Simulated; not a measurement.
The elements of this relaxed trial crystal are hidden behind letters.

```
lattice vectors (Å)
   6.5830    0.0000    0.0000
   0.0000    5.6739    0.0000
   0.0000    0.0000    5.1436
fractional positions
X 0.0000 0.8376 0.9804
X 0.5000 0.1624 0.4804
Z 0.0000 0.1861 0.4959
Z 0.5000 0.8139 0.9959
Z 0.2501 0.6597 0.4955
Z 0.7499 0.6597 0.4955
Z 0.7501 0.3403 0.9955
Z 0.2499 0.3403 0.9955
Q 0.0000 0.2099 0.8659
Q 0.5000 0.7901 0.3659
Q 0.2734 0.6506 0.8637
Q 0.7266 0.6506 0.8637
Q 0.0000 0.8452 0.4244
Q 0.7734 0.3494 0.3637
Q 0.2266 0.3494 0.3637
Q 0.5000 0.1548 0.9244
```

Method: DFT PBE, scalar-relativistic, plane waves, PAW. Settings of the last relaxation (16-atom cell): 420 eV, 4×4×6 k points, Gaussian smearing of 0.02 eV, no spin polarisation.

```
Space group                               : Pmn2_1 (No. 31)
Conventional cell                         : a = 6.583 Å, b = 5.674 Å, c = 5.144 Å
Volume per atom                           : 12.01 Å³
Density                                   : 5.39 g/cm³
Energy over the elements                  : −1.352 eV/atom
Gap on the 4×4×6 mesh of the 16-atom cell : 3.21 eV
```

Energies are uncorrected and count from the elements' standard states at the same level.

Q: X is a lanthanide, Z is a p-block element of period 3 and Q is a p-block element of period 2. Which elements are they?

A: X = Lu, Z = Al, Q = N, so the formula is LuAl3N4. Density times volume gives a mean mass of 5.39 × 12.01/1.6605 = 39.0 u per atom, and this set has 39.0 u. Around Lu lie 4 N at 2.17–2.28 Å, 1 N at 2.86 Å and 12 Al at 3.15–3.31 Å; around Al on a site of symmetry m lie 4 N at 1.88–1.97 Å, 6 Al at 3.15–3.18 Å, 4 Lu at 3.18–3.31 Å and 1 N at 3.24 Å; N on a site of symmetry m has 3 Al at 1.91–1.92 Å and 1 Lu at 2.19 Å; 3 more sites not described. Other sets within the hints have nearly the same mass, so mass alone doesn't settle it; this one was computed.

Kohn–Sham gaps at this level usually fall short of measured ones. A later test with randomly moved atoms came back to the same energy, though modes that don't fit the test's cell weren't probed.

Run times: of two of the runs behind this (PBE cell relaxation; inputs of 16 atoms), the shorter needed 82 s of wall time and the longer 10 min, on one thread of Intel Xeon at 2.5 GHz (Skylake/Cascade Lake). Launch command: `dft run input.yaml --threads 1 --pin off --max-ram 2560MiB --backend cpu --events-out ev --progress --plain --runs-dir out`. The hosts were shared, and the program was a development build.
